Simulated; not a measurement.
# B started on a Si site in 4H-SiC, 96 atoms, charge 0

Theory: DFT, PBEsol, PAW, plane waves.

Command:

```sh
dft run in.yaml --threads 8 --pin off --max-ram 118750MiB --runs-dir r --events-out ev --progress --plain --backend cuda --devices 0,
```

The input less its lattice and atoms (starting moments on atoms near the defect: 1 μB in all):

```yaml
crystal:
  symmetry: { detect: false }
kpoints:
  mp_grid: { grid: [1, 1, 1], shift: [0.25, 0.25, 0.25] }
hamiltonian:
  xc: pbesol
magnetization:
  spin_polarized: true
scf:
  occupations: { method: fermi_dirac, width: 0.01 }
relax:
  f_tol: 0.03
  max_steps: 80
  escape_saddle: false
  adjacent_minimum: "off"
output:
  forces: true
  eigenvalues: true
  populations: true
```

Start:

```xyz
96
Lattice="9.2342 0.0000 0.0000 0.0000 10.6627 0.0000 0.0000 0.0000 10.0759" Properties=species:S:1:pos:R:3 pbc="T T T"
Si    0.0104    0.0320    5.0460
Si    3.0569   10.6547    5.0750
Si    1.5559    2.6632    5.0192
Si    9.2112    5.3165    5.0045
Si    6.1679    0.0183    5.0397
Si    4.6466    2.6710    5.0623
Si    1.5055    7.9766    5.0753
Si    7.7032    2.6554    5.0407
Si    6.1930    5.3135    5.0386
Si    4.6061    7.9725    5.0167
Si    7.6623    7.9804    5.0396
Si    0.0284    1.8129    2.4977
Si    3.0602    1.7696    2.5129
Si    1.5432    4.4330    2.5109
Si    9.2296    7.1294    2.4868
Si    6.1628    1.7707    2.5206
Si    4.6267    4.4628    2.5190
Si    3.0888    7.1180    2.4995
Si    1.5370    9.8031    2.4629
Si    7.7021    4.4672    2.4874
Si    6.1624    7.1020    2.5106
Si    4.6133    9.7831    2.5320
Si    7.7072    9.7622    2.5207
Si    1.5771    0.8857    7.5490
Si    0.0105    3.5295    7.5189
Si    4.6402    0.8975    7.5755
Si    3.0671    3.5398    7.5402
Si    1.5450    6.2326    7.5513
Si    0.0067    8.8921    7.5861
Si    7.6613    0.9115    7.5255
Si    6.1474    3.5538    7.5802
Si    4.6716    6.2258    7.5609
Si    3.1150    8.8790    7.5642
Si    7.6536    6.2379    7.5381
Si    6.1734    8.9297    7.5553
Si    0.0115    0.0009   10.0685
Si    3.0528   10.6451   10.0602
Si    1.5452    2.6618   10.0410
Si    0.0141    5.3365    0.0134
Si    6.2122   10.6350   10.0675
Si    4.6187    2.6873    0.0123
Si    3.0672    5.3244   10.0318
Si    1.5144    7.9478   10.0360
Si    7.7199    2.6596   10.0755
Si    6.1716    5.3297    0.0047
Si    4.6049    7.9854    0.0267
Si    7.7292    7.9721    0.0220
B     3.0933    5.3646    5.0330
C     9.2151   10.6361    1.9026
C     3.0826   10.6498    1.8981
C     1.5433    2.6328    1.8834
C     9.2315    5.3515    1.9070
C     6.1467   10.6318    1.8975
C     4.5938    2.6855    1.9093
C     3.0813    5.3653    1.8828
C     1.5621    7.9994    1.8902
C     7.7092    2.6880    1.8698
C     6.1530    5.3411    1.9042
C     4.6072    8.0168    1.8966
C     7.6854    8.0041    1.9101
C     9.2185    0.0281    6.9479
C     3.1168    0.0046    6.9180
C     1.5696    2.6490    6.9440
C     9.1934    5.3183    6.9329
C     6.1521   10.6556    6.9381
C     4.6338    2.6658    6.9719
C     3.0844    5.2954    6.9422
C     1.5351    8.0381    6.9184
C     7.7179    2.6847    6.9745
C     6.1450    5.3385    6.8634
C     4.6064    7.9974    6.9240
C     7.7479    7.9454    6.9191
C     0.0115    1.7496    4.3813
C     3.0657    1.7507    4.4111
C     1.5507    4.4255    4.4076
C     9.1855    7.1128    4.4193
C     6.1276    1.7674    4.4196
C     4.6592    4.4617    4.4423
C     3.1082    7.0980    4.4093
C     1.5275    9.7427    4.4080
C     7.6779    4.4606    4.4178
C     6.2157    7.0830    4.4231
C     4.5890    9.7559    4.4033
C     7.6756    9.7964    4.3926
C     1.5464    0.8748    9.4373
C     0.0094    3.5323    9.4501
C     4.5784    0.8752    9.4567
C     3.0771    3.5727    9.4749
C     1.5483    6.2028    9.4586
C     9.2121    8.8931    9.4541
C     7.6665    0.9098    9.4377
C     6.1666    3.5657    9.4509
C     4.6344    6.2118    9.4664
C     3.0711    8.9168    9.4449
C     7.6864    6.2337    9.4560
C     6.1588    8.8696    9.4568
```

Steps:

| step | energy less the first (eV) | largest force component (eV/Å) |
| --- | --- | --- |
| start | 0.000 | 1.906 |
| 1 | -1.838 | 0.966 |
| 2 | -2.303 | 0.154 |
| 3 | -2.310 | 0.040 |
| 4 | -2.310 | 0.013 |

End:

```xyz
96
Lattice="9.2342 0.0000 0.0000 0.0000 10.6627 0.0000 0.0000 0.0000 10.0759" Properties=species:S:1:pos:R:3 pbc="T T T"
Si    0.0111   10.6617    5.0378
Si    3.0773   10.6582    5.0379
Si    1.5557    2.7084    5.0374
Si    0.0338    5.3234    5.0363
Si    6.1430    0.0002    5.0374
Si    4.5899    2.7109    5.0365
Si    1.5665    7.9502    5.0365
Si    7.6920    2.6672    5.0367
Si    6.1165    5.3276    5.0355
Si    4.5906    7.9526    5.0363
Si    7.6959    7.9952    5.0399
Si    0.0105    1.7836    2.5208
Si    3.0830    1.7802    2.5229
Si    1.5703    4.4587    2.5613
Si    0.0088    7.1066    2.5234
Si    6.1552    1.7846    2.5202
Si    4.6002    4.4593    2.5580
Si    3.0868    7.0779    2.5584
Si    1.5492    9.7659    2.5204
Si    7.7007    4.4452    2.5207
Si    6.1615    7.1072    2.5225
Si    4.6197    9.7665    2.5197
Si    7.7013    9.7774    2.5208
Si    1.5410    0.8928    7.5578
Si    9.2340    3.5543    7.5563
Si    4.6136    0.8945    7.5570
Si    3.0735    3.5849    7.5230
Si    1.5630    6.2000    7.5234
Si    0.0059    8.8792    7.5572
Si    7.6951    0.8864    7.5566
Si    6.1521    3.5562    7.5546
Si    4.5897    6.2024    7.5194
Si    3.0798    8.8801    7.5555
Si    7.6940    6.2162    7.5566
Si    6.1520    8.8810    7.5568
Si    0.0079   10.6626    0.0013
Si    3.0834    0.0013    0.0002
Si    1.5481    2.6761    0.0001
Si    0.0126    5.3312    0.0007
Si    6.1589    0.0003    0.0009
Si    4.6163    2.6762   10.0746
Si    3.0834    5.3316   10.0692
Si    1.5507    7.9874   10.0752
Si    7.6989    2.6663   10.0756
Si    6.1532    5.3318   10.0747
Si    4.6180    7.9875   10.0742
Si    7.7014    7.9961    0.0008
B     3.0577    5.3286    5.0628
C     0.0072    0.0005    1.8899
C     3.0818   10.6625    1.8869
C     1.5456    2.6764    1.8923
C     0.0117    5.3287    1.8933
C     6.1569    0.0012    1.8894
C     4.6152    2.6763    1.8905
C     3.0813    5.3304    1.8684
C     1.5506    7.9871    1.8917
C     7.6980    2.6651    1.8861
C     6.1520    5.3295    1.8911
C     4.6149    7.9880    1.8906
C     7.7000    7.9984    1.8888
C     0.0053   10.6612    6.9257
C     3.0799    0.0001    6.9257
C     1.5400    2.6671    6.9238
C     0.0015    5.3303    6.9231
C     6.1553    0.0004    6.9252
C     4.6161    2.6698    6.9228
C     3.0800    5.3308    6.7915
C     1.5448    7.9924    6.9226
C     7.6955    2.6642    6.9254
C     6.1597    5.3318    6.9228
C     4.6205    7.9954    6.9227
C     7.6994    7.9974    6.9266
C     0.0147    1.7893    4.4137
C     3.0785    1.7753    4.4137
C     1.6530    4.5076    4.4578
C     0.0040    7.1062    4.4137
C     6.1430    1.7908    4.4127
C     4.5165    4.5085    4.4515
C     3.0866    6.9756    4.4532
C     1.5514    9.7516    4.4128
C     7.6983    4.4439    4.4123
C     6.1636    7.1093    4.4129
C     4.6114    9.7536    4.4122
C     7.6985    9.7818    4.4140
C     1.5432    0.8926    9.4522
C     0.0016    3.5534    9.4498
C     4.6195    0.8926    9.4515
C     3.0799    3.5622    9.4296
C     1.5481    6.2145    9.4302
C     0.0076    8.8834    9.4522
C     7.6989    0.8860    9.4506
C     6.1593    3.5536    9.4487
C     4.6138    6.2149    9.4283
C     3.0823    8.8863    9.4492
C     7.6987    6.2179    9.4532
C     6.1574    8.8837    9.4519
```

The calculation finished and met its thresholds.

Time: 7.8 s of wall time on one NVIDIA GB300 with 8 processor threads, on a host shared with other runs; peak host memory 1.9 GiB.

Question: How much energy did the relaxation gain, and which atom moved most?

Answer: 2.31 eV in 4 steps, from a start with small random displacements; atom 67 (C) moved 0.15 Å, the median atom 0.04 Å (drift of the whole cell removed).

The moment started at 1 μB and ended at 0.9 μB; no other spin state is shown. The one k point has no symmetry partners, which can distort the end along one axis.
